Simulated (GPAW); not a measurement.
# TiAs (Cmmm) in GPAW: convergence with convergence criteria

Aim: find how far convergence criteria must go before the results for TiAs settle, at PBE. This setting moves, with any that are tied to it; all else stays.

Program: GPAW 26.7.0. These are calculated values, not measurements. Logs are shortened: lines on timing, memory, paths and dates and some standing lists are left out, and cuts for length are marked. The log counts tension as positive stress, the text compression.

## 1. Starting point

It takes space group Cmmm (No. 65, orthorhombic). The conventional cell has a = 3.654 Å, b = 4.856 Å, c = 3.542 Å, α = 90.00°, β = 90.00°, γ = 90.00°. Around Ti (site symmetry mmm) lie 4 As at 2.54 Å. As (site symmetry mmm) is surrounded by 4 Ti at 2.54 Å.

The cell was built by a generator and needn't be a form met in nature.

## 2. With convergence criteria density=0.001 energy=0.01 eigenstates=0.0001

File run.py:

```python
from ase import Atoms
from ase.dft.bandgap import bandgap
from ase.io import write
from ase.units import GPa
from gpaw import GPAW, PW

atoms = Atoms(['Ti', 'As'],
              cell=[[1.82687, -2.42817, 0.0],
                    [1.82687, 2.42817, 0.0],
                    [0.0, 0.0, 3.54223]],
              scaled_positions=[[0.0, 0.0, 0.0],
                                [0.5, 0.5, 0.5]],
              pbc=True)

calc = GPAW(mode=PW(600),
            xc='PBE',
            kpts={'size': (7, 7, 6), 'gamma': True},
            occupations={'name': 'fermi-dirac', 'width': 0.05},
            nbands=19,
            convergence={'density': 0.001, 'energy': 0.01, 'eigenstates': 0.0001},
            maxiter=100,
            txt='gpaw.txt')
atoms.calc = calc
energy = atoms.get_potential_energy()
forces = atoms.get_forces()
stress = atoms.get_stress()
calc.write('gs.gpw')
write('result.traj', atoms)
print(f'Energy: {energy:.6f} eV')
print('Forces (eV/A):')
print(forces.round(4))
print('Stress (GPa):', (stress / GPa).round(3))
print('Fermi level:', round(calc.get_fermi_level(), 4), 'eV')
print(f'Gap: {bandgap(calc)[0]:.4f} eV, direct: {bandgap(calc, direct=True)[0]:.4f} eV')
```

Potentials or basis: GPAW PAW data sets (gpaw-data 1.2.1), pw.

Started as:

```sh
> OMP_NUM_THREADS=1 python run.py
```

Wall time 10 s (1 thread of Intel Xeon 6975P-C (Granite Rapids), shared host); peak memory 0.16 GiB.

What came out:

| Property | Result |
| --- | --- |
| Free energy | -12.5198 eV |
| Pressure | 6.7 GPa |
| Band gap on the k mesh | none (metal or under the smearing width) |

## 3. With convergence criteria default

Edit run.py of step 2 so:

```diff
@@ -19,3 +19,2 @@
             nbands=19,
-            convergence={'density': 0.001, 'energy': 0.01, 'eigenstates': 0.0001},
             maxiter=100,
```

Potentials or basis: GPAW PAW data sets (gpaw-data 1.2.1), pw.

Started as:

```sh
> OMP_NUM_THREADS=1 python run.py
```

Wall time 13 s (1 thread of Intel Xeon 6975P-C (Granite Rapids), shared host); peak memory 0.17 GiB.

It converged, with:

```yaml
Free_energy: -12.5198 eV
Pressure: 6.7 GPa
Band_gap_on_the_k_mesh: none (metal or under the smearing width)
```

## 4. With convergence criteria density=1e-05 energy=1e-05

Edit run.py of step 3 so:

```diff
@@ -19,2 +19,3 @@
             nbands=19,
+            convergence={'density': 1e-05, 'energy': 1e-05},
             maxiter=100,
```

Started as:

```sh
> OMP_NUM_THREADS=1 python run.py
```

It took 13 s on 1 thread of Intel Xeon 6975P-C (Granite Rapids), shared host; peak memory 0.16 GiB.

Results (log left out):

```
Free energy            : -12.5198 eV
Pressure               : 6.7 GPa
Band gap on the k mesh : none (metal or under the smearing width)
```

## 5. With convergence criteria density=1e-05 forces=0.0001

Edit run.py of step 4 so:

```diff
@@ -19,3 +19,3 @@
             nbands=19,
-            convergence={'density': 1e-05, 'energy': 1e-05},
+            convergence={'density': 1e-05, 'forces': 0.0001},
             maxiter=100,
```

Started as:

```sh
> OMP_NUM_THREADS=1 python run.py
```

Wall time 14 s (1 thread of Intel Xeon 6975P-C (Granite Rapids), shared host); peak memory 0.16 GiB.

Results (log left out):

```yaml
Free_energy: -12.5198 eV
Pressure: 6.7 GPa
Band_gap_on_the_k_mesh: none (metal or under the smearing width)
```

## 6. With convergence criteria density=1e-06 energy=1e-06 eigenstates=1e-10

Edit run.py of step 5 so:

```diff
@@ -19,3 +19,3 @@
             nbands=19,
-            convergence={'density': 1e-05, 'forces': 0.0001},
+            convergence={'density': 1e-06, 'energy': 1e-06, 'eigenstates': 1e-10},
             maxiter=100,
```

Potentials or basis: GPAW PAW data sets (gpaw-data 1.2.1), pw.

Started as:

```sh
> OMP_NUM_THREADS=1 python run.py
```

gpaw.txt:

```text
__  _  _
 | _ |_)|_||  |
 |__||  | ||/\| - 26.7.0

Input parameters:
  mode=PW(ecut=600.0),
  convergence={'density': 1e-06, 'energy': 1e-06, 'eigenstates': 1e-10},
  kpts=MonkhorstPack(size=(7, 7, 6), gamma=True),
  maxiter=100,
  nbands=19,
  occupations=Occupations(name='fermi-dirac', width=0.05),
  xc=XC(name='PBE')

Diagonalizing LCAO Hamiltonian
Converting LCAO to pw mode

           As

       Ti

Atoms  # Å, Bohr magnetons
|   | symbol |        x |        y |        z |    initial magnetic moments |
|---|--------|----------|----------|----------|-----------------------------|
| 0 |     Ti | 0.000000 | 0.000000 | 0.000000 | ( 0.0000,  0.0000,  0.0000) |
| 1 |     As | 1.826870 | 0.000000 | 1.771115 | ( 0.0000,  0.0000,  0.0000) |

Unit cell  # Å
| periodic |        x |         y |        z |  lengths |     angles |
|----------|----------|-----------|----------|----------|------------|
|      yes | 1.826870 | -2.428170 | 0.000000 | 3.038661 |  90.000000 |
|      yes | 1.826870 |  2.428170 | 0.000000 | 3.038661 |  90.000000 |
|      yes | 0.000000 |  0.000000 | 3.542230 | 3.542230 | 106.086959 |

Number of symmetries: 8
Symmetry operations  # r_c * U_cc + t_c -> r_c
|   | kind |            matrix            |
|---|------|------------------------------|
| 0 |  E   |  1, 0, 0,  0, 1, 0,  0, 0, 1 |
| 1 |  σ   |  1, 0, 0,  0, 1, 0,  0, 0,-1 |
| 2 |  σ   |  0, 1, 0,  1, 0, 0,  0, 0, 1 |
| 3 |  C2  |  0, 1, 0,  1, 0, 0,  0, 0,-1 |
| 4 |  σ   |  0,-1, 0, -1, 0, 0,  0, 0, 1 |
| 5 |  C2  |  0,-1, 0, -1, 0, 0,  0, 0,-1 |
| 6 |  C2  | -1, 0, 0,  0,-1, 0,  0, 0, 1 |
| 7 |  i   | -1, 0, 0,  0,-1, 0,  0, 0,-1 |

BZ-sampling:
  Number of BZ points: 294
  Number of IBZ points: 64

  Monkhorst-Pack size: [7, 7, 6]
  Monkhorst-Pack shift: [0.0, 0.0, 0.08333333333333333]

K-points  # in reciprocal-cell coordinates
|     |                                coordinates |     weight |
|-----|--------------------------------------------|------------|
|   0 | (  0.00000000,   0.00000000,   0.00000000) | 0.00340136 |
|   1 | (  0.00000000,   0.00000000,   0.16666667) | 0.00680272 |
|   2 | (  0.00000000,   0.00000000,   0.33333333) | 0.00680272 |
|   3 | (  0.00000000,   0.00000000,   0.50000000) | 0.00340136 |
|   4 | (  0.14285714,  -0.14285714,   0.00000000) | 0.00680272 |
|   5 | (  0.14285714,  -0.14285714,   0.16666667) | 0.01360544 |
|   6 | (  0.14285714,  -0.14285714,   0.33333333) | 0.01360544 |
|   7 | (  0.14285714,  -0.14285714,   0.50000000) | 0.00680272 |
|   8 | (  0.14285714,   0.00000000,   0.00000000) | 0.01360544 |
|   9 | (  0.14285714,   0.00000000,   0.16666667) | 0.02721088 |
| ... |                                            |            |
|  63 | (  0.42857143,   0.42857143,   0.50000000) | 0.00680272 |

Plane wave coefficients: 1068
Cutoff: 600.0 eV

Spin-components: 1 (collinear spins)
Bands:           19
Projectors:      11
Spin-degeneracy: 2
Datatype:        complex128

Parallelization:
  kpt:    1
  domain: 1
  band:   1

Density:
  Valence electrons: 17.0
  Components: 1
  Grid points: [18 18 21]
  Charge: 0.0  # |e|

Potential:
  Grid points: [18 18 21]

species:
  Ti:
    name:    Titanium
    Z:       22.0
    valence: 12
    core:    10
    charge:  0.0  # [|e|]
    compensation charges:
      type: gauss
      rc: 0.38  # [Å]
      lmax: 2
    cutoffs:
      filter: 2.23  # [Å]
      core: 1.02  # [Å]
    projectors
    | kind |    occ | energy [eV] | rcut [Å] |
    |------|--------|-------------|----------|
    |   3s |  2.000 |     -62.623 |    1.270 |
    |   4s |  2.000 |      -4.466 |    1.270 |
    |   3p |  6.000 |     -38.862 |    1.058 |
    |   4p |  0.000 |      -1.466 |    1.058 |
    |   3d |  2.000 |      -4.258 |    1.058 |
    |    d |        |      22.953 |    1.058 |

    Using partial waves for Ti as LCAO basis

  As:
    name:    Arsenic
    Z:       33.0
    valence: 5
    core:    28
    charge:  0.0  # [|e|]
    compensation charges:
      type: gauss
      rc: 0.33  # [Å]
      lmax: 2
    cutoffs:
      filter: 1.87  # [Å]
      core: 2.96  # [Å]
    projectors
    | kind |    occ | energy [eV] | rcut [Å] |
    |------|--------|-------------|----------|
    |   4s |  2.000 |     -14.487 |    1.058 |
    |   4p |  3.000 |      -5.196 |    1.058 |
    |    s |        |      12.725 |    1.058 |
    |    p |        |      22.016 |    1.058 |
    |    d |        |       0.000 |    1.058 |

    Using partial waves for As as LCAO basis

Reference energy: -84726.987882  # eV

eigensolver:
  PPCG
  Converge bands: occupied
  niter=2

density mixing:
  MSR1-Mixer
  Pratt-step length: 0.05
  Maximum mixing coefficient: 0.75
  Old densities: 10
  SVD Regularization: 0.005
  Good broyden scale: 1.0
  Trust region scale: 1.0
  Backstep threshold: 4.0
  History deletion threshold: 6.0
  Fourier metric: weight=20.0, sigma=0.015

occupation numbers:
  Fermi-Dirac:
    width: 0.0500  # eV

poisson solver:
  ecut: 4800.0  # eV

xc functional:
  name: PBE with 2 nearest neighbor stencil

convergence criteria:
- Maximum integral of absolute [dens]ity change: 1e-06 electrons / valence electron
- Maximum [total energy] change in last 3 cyles: 1e-06 eV / valence electron
- Maximum integral of absolute [eigenst]ate change: 1e-10 eV^2 / valence electron
maximum number of iterations: 100

SCF iterations
|iter     | |      energy | eigst |  dens |
|---------|-|-------------|-------|-------|
|iter:   1| |  -12.614636 | +0.17 |       |
|iter:   2| |  -12.594416 | -3.03 | -1.31 |
|iter:   3| |  -12.517860 | -2.42 | -1.34 |
|iter:   4| |  -12.517062 | -2.95 | -1.82 |
|iter:   5| |  -12.514619 | -3.68 | -2.19 |
|iter:   6| |  -12.514946 | -4.52 | -2.56 |
|iter:   7| |  -12.514952 | -6.28 | -3.44 |
|iter:   8| |  -12.514953c| -7.38 | -4.07 |
|iter:   9| |  -12.514954c| -8.69 | -4.78 |
|iter:  10| |  -12.514954c|-10.10c| -5.78 |
|iter:  11| |  -12.514954c|-10.75c| -6.44c|

Converged in 11 steps
Energy contributions relative to reference atoms: (reference = -84726.987882)

Energy contributions:
  Kinetic:          23.115294
  Coulomb:         -20.214242
  Zero:             -0.050838
  External:          0.000000
  Xc:              -15.360275
  Entropy:          -0.009784
  Spinorbit:         0.000000
  ----------------------------
  Free energy:     -12.519845
  Extrapolated:    -12.514954

dipole moment: (-11.584205, 0.000000, -11.230662)  # |e|*Ang

Fermi level: 10.542
Eigenvalues  # (at kpt = [0.000, 0.000, 0.000])
| band index |      eig [eV] | occ [0-2] |
|------------|---------------|-----------|
|          0 |       -46.625 |     2.000 |
|          1 |       -23.041 |     2.000 |
|          2 |       -22.831 |     2.000 |
|          3 |       -22.651 |     2.000 |
|          4 |        -3.617 |     2.000 |
|          5 |         8.319 |     2.000 |
[... 8 lines left out ...]
|         14 |        20.148 |     0.000 |
|         15 |        20.619 |     0.000 |
|        ... |               |           |
|         18 |        27.305 |     0.000 |

No gap
No difference between direct/indirect transitions

Forces  # eV/Ang
|        x |       y |       z |
|----------|---------|---------|
| -0.00000 | 0.00000 | 0.00000 |  # Ti   0
| -0.00000 | 0.00000 | 0.00000 |  # As   1

Stress tensor  # eV/Ang^3
|         x |         y |         z |
|-----------|-----------|-----------|
| -0.044627 |  0.000000 |  0.000000 |
|  0.000000 | -0.044003 |  0.000000 |
|  0.000000 |  0.000000 | -0.036993 |

# Writing to gs.gpw (mode='')
```

Run time: 14 s. Hardware: 1 thread of Intel Xeon 6975P-C (Granite Rapids), shared host; peak memory 0.16 GiB.

What came out:

| Item | Value |
| --- | --- |
| Free energy | -12.5198 eV |
| Pressure | 6.7 GPa |
| Band gap on the k mesh | none (metal or under the smearing width) |

## 7. Summary

| convergence criteria | energy less the tightest run, at zero smearing (meV/atom) | SCF cycles | CPU time (s) | peak memory (GiB) |
| --- | --- | --- | --- | --- |
| density=0.001 energy=0.01 eigenstates=0.0001 | 0.00 | 7 | 10 | 0.16 |
| default | 0.00 | 9 | 13 | 0.17 |
| density=1e-05 energy=1e-05 | 0.00 | 10 | 13 | 0.16 |
| density=1e-05 forces=0.0001 | 0.00 | 11 | 14 | 0.16 |
| density=1e-06 energy=1e-06 eigenstates=1e-10 | 0.00 | 11 | 14 | 0.16 |

Against the tightest run, the energy stays within 1 meV/atom from density=0.001 energy=0.01 eigenstates=0.0001 on. The tightest run that finished is the yardstick and may itself not be fully converged.
